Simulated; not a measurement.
## Calculated 23Na NMR of the central transition for NaBF₄

Cell: a COD entry whose atoms were relaxed with PBE, the cell held.

Space group Cmcm (No. 63); a = 6.8368, b = 6.2619, c = 6.7916 Å.

| site | Wyckoff | site symmetry | x | y | z |
| --- | --- | --- | --- | --- | --- |
| Na | 4c | m2m | 0.5000 | 0.1523 | 0.2500 |
| B | 4c | m2m | 0.5000 | 0.6559 | 0.2500 |
| F5 | 8f | m.. | 0.5000 | 0.7892 | 0.0821 |
| F9 | 8g | ..m | 0.1675 | 0.0248 | 0.2500 |

One atom of each set is listed; the run and its k-mesh use a cell of 12 atoms with edges of 4.64, 4.64, 6.79 Å.

Computed with an electronic-structure code: DFT, r2SCAN, plane waves and PAW, scalar-relativistic, 500 eV cutoff, Γ-centred 5×5×3 k-points, Fermi–Dirac smearing 0.02 eV.

23Na has I = 3/2 and Q = 104.0 mb (Pyykkö 2018); at 21.1 T its Larmor frequency is ν₀ = 237.8 MHz. Only the quadrupole interaction is simulated: positions count from each site's isotropic chemical shift, and J coupling is left out, as are shift anisotropy and dipolar coupling, which fast spinning averages.

Question: What does the 23Na spectrum (fast magic-angle spinning) show for each site?

Answer: 

```json
{"site": "Na", "first shell": "8 F at 2.29–2.60 Å", "C_Q (MHz)": "-1.46", "η": "0.43", "P_Q (MHz)": "1.51", "δ_QIS (ppm)": "-1.01", "breadth (kHz)": "0.555"}
```

δ_QIS = −(ν_Q²/30ν₀²)[I(I+1) − 3/4](1 + η²/3) × 10⁶ ppm with ν_Q = 3|C_Q|/[2I(2I−1)]; it falls as 1/B₀² in ppm, and the breadth as 1/B₀ in kHz.

The largest force is 0.4 eV/Å, so the atoms aren't at the calculated equilibrium and relaxing them would move these values.

The run took 31 s of wall time (31 s of CPU time) and 0.7 GiB at its peak, on 1 thread of Arm Neoverse V1 (aarch64; 8 cores open to the job, memory cap 2.5 GiB, no GPU), a shared host with a load of 1.2 a core.
